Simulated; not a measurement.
**LaZn3P3: reading a single point**

```
CELL_PARAMETERS angstrom
4.00129 0.00000 0.00000
-2.00065 3.46522 0.00000
0.00000 0.00000 19.60493
ATOMIC_POSITIONS crystal
Zn 0.33330 0.66670 0.12724
Zn 0.66660 0.33330 0.62724
Zn 0.33330 0.66670 0.37276
Zn 0.66670 0.33340 0.87276
La 0.00000 0.00000 0.00000
La 0.00000 0.00000 0.50000
P 0.33330 0.66670 0.57775
P 0.66660 0.33330 0.07775
P 0.33330 0.66670 0.92225
P 0.66670 0.33340 0.42225
Zn 0.33330 0.66670 0.75000
Zn 0.66660 0.33330 0.25000
P 0.33330 0.66670 0.25000
P 0.66660 0.33330 0.75000
```

Single point with PBE, no spin polarisation. Cutoff 420 eV, PAW datasets, 7×7×2 Γ-centred k mesh, gaussian filling (width 0.0735 eV).

- Electronic structure: The gap is 0.70 eV, indirect (the least direct gap found is 1.39 eV). A semilocal functional usually gives too small a gap.
- Band edges: Within 0.7 eV of the edges, the states project mainly on P p (81 %) below the gap and on La d (45 %) and P p (16 %) above it.
- Stress: The pressure is 7.6 GPa (compression positive), so with the atoms held at these fractions the cell would first expand; the forces are large, so a full relaxation may end otherwise. The principal stresses 6.2, 8.3, 8.3 GPa differ, so its shape would change too.
- Forces: The largest is on P7 (and as large on other atoms): 1.89 eV/Å, components (0.00, 0.00, 1.89). It makes 67° with the line to a nearest neighbour, Zn2 at 2.51 Å.

Origin: a known structure type with other elements, at an estimated volume, so it need not be a known compound. Caveats: atoms or cell far from equilibrium; f levels without a U or exact exchange are poorly placed.

The run behind this (14 atoms in its input) took 95 s on one thread (processor not recorded). The program was a development build.
